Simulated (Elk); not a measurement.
Eigenvalues along a path: Ti (bcc type), speed of light × 100

```xyz
1
Lattice="-1.6324 1.6324 1.6324 1.6324 -1.6324 1.6324 1.6324 1.6324 -1.6324" Properties=species:S:1:pos:R:3 pbc="T T T"
Ti    0.0000    0.0000    0.0000
```

This is a prototype cell at a chosen volume, and whether it is the ground state is a separate question.

Computed with Elk 11.2.3 (with local patches); functional PBE, non-relativistic. Settings: a Γ-centred 17×17×17 k mesh, Fermi–Dirac smearing of 0.082 eV, R·Kmax = 7.5, lmax = 8, sphere radii Ti 2.54 bohr, no spin polarisation. Methods: all-electron APW+lo with Dirac cores.

This run: bcc, speed of light scaled by 100.

The speed of light is scaled for the sake of the experiment: × 100 is the non-relativistic limit, where spin–orbit splittings vanish.

Elk's basis wasn't converged run by run.

Path points, in fractions of the reciprocal vectors: Γ (0.000, 0.000, 0.000), H (0.500, -0.500, 0.500), N (0.000, 0.000, 0.500), P (0.250, 0.250, 0.250). The distance column jumps between branches of the path. Levels in eV from the Fermi level; bands 5 to 10, counted from the lowest band of the run. The gap is zero.

```
# k(1/Å) point b5 b6 b7 b8 b9 b10
0.000 Γ -5.76 0.96 0.96 0.96 2.71 2.71
0.275 - -5.42 0.94 0.94 1.09 2.41 2.82
0.550 - -4.47 0.92 0.92 1.45 1.62 3.08
0.825 - -3.16 0.57 1.08 1.08 2.00 3.38
1.100 - -2.03 -0.49 1.55 1.55 2.65 3.91
1.375 - -1.70 -1.36 2.33 2.33 3.28 5.24
1.650 - -1.95 -1.91 3.32 3.32 3.72 7.27
1.925 H -2.11 -2.11 3.88 3.88 3.88 8.50
2.197 - -1.93 -1.93 3.16 3.28 3.92 8.02
2.469 - -1.59 -1.41 1.83 2.19 4.00 6.85
2.741 - -1.65 -0.57 0.65 1.84 4.11 5.40
3.013 - -2.15 -0.14 0.46 2.36 3.93 4.19
3.285 N -2.40 -0.41 1.20 2.72 3.05 4.23
3.558 - -2.55 -0.30 0.68 2.68 2.99 3.81
3.830 - -3.32 0.02 0.33 2.51 2.87 2.87
4.102 - -4.51 0.45 0.64 1.91 2.39 2.77
4.374 - -5.43 0.82 0.92 1.22 2.55 2.72
4.646 Γ -5.76 0.96 0.96 0.96 2.71 2.71
4.924 - -5.41 0.84 0.84 1.27 2.64 2.64
5.202 - -4.45 0.42 0.42 2.13 2.60 2.60
5.480 - -3.08 -0.12 -0.12 2.73 2.73 3.43
5.757 - -1.65 -0.52 -0.52 2.92 2.92 5.02
6.035 - -0.70 -0.66 -0.66 3.06 3.06 6.83
6.313 P -0.60 -0.60 -0.60 3.12 3.12 9.08
6.591 - -0.93 -0.47 -0.47 3.05 3.05 8.22
6.868 - -0.94 -0.51 -0.51 2.94 2.94 7.91
7.146 - -0.86 -0.86 -0.23 2.98 2.98 8.05
7.424 - -1.44 -1.44 1.19 3.28 3.28 8.32
7.702 - -1.92 -1.92 2.92 3.69 3.69 8.48
7.980 H -2.11 -2.11 3.88 3.88 3.88 8.50
9.646 P -0.60 -0.60 -0.60 3.12 3.12 9.08
9.887 - -0.91 -0.69 -0.30 3.04 3.10 7.46
10.127 - -1.59 -0.61 0.22 2.90 3.08 5.98
10.368 - -2.18 -0.47 0.85 2.77 3.06 4.76
10.608 N -2.40 -0.41 1.20 2.72 3.05 4.23
```

Timing: the Elk run behind this took 15 s of wall time on one thread of Arm Neoverse V1. Command: `OMP_NUM_THREADS=1 elk`. The host was shared with other jobs, which can slow a run.
